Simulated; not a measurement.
## Structure optimisation: tantalum, beta-Sn type

Method: DFT, LDA (PW92), plane waves (420 eV) with PAW, scalar-relativistic. The PAW files were generated under PBE, with cores re-solved for the functional.

k-point mesh 13×13×9, Fermi-Dirac smearing 0.1 eV, no spin polarisation. Cell and atoms relax.

Starting structure:

```
Ta
1.0
    -2.58974    2.58974    1.41400
     2.58974   -2.58974    1.41400
     2.58974    2.58974   -1.41400
Ta
2
Direct
  0.00000 0.00000 0.00000
  0.75000 0.25000 0.50000
```

Problem. What cell does the relaxation end in?

Solution. Fddd with a = 2.798 Å, b = 5.158 Å, c = 9.734 Å; 17.56 Å³ per atom against 18.97 at the start (-7.4 %).

The cell has left the beta-Sn structure type; it ends in Fddd.

Problem. How much energy does the relaxation gain?

Solution. 633.2 meV per atom.

The k-point mesh keeps fewer symmetry operations than the starting structure has, so the cell can leave it.

Timing: the run behind this (2 atoms in its input) took 2.2 min (wall time) on 2 threads of Arm Neoverse V1. The host was shared, and the program was a development build.
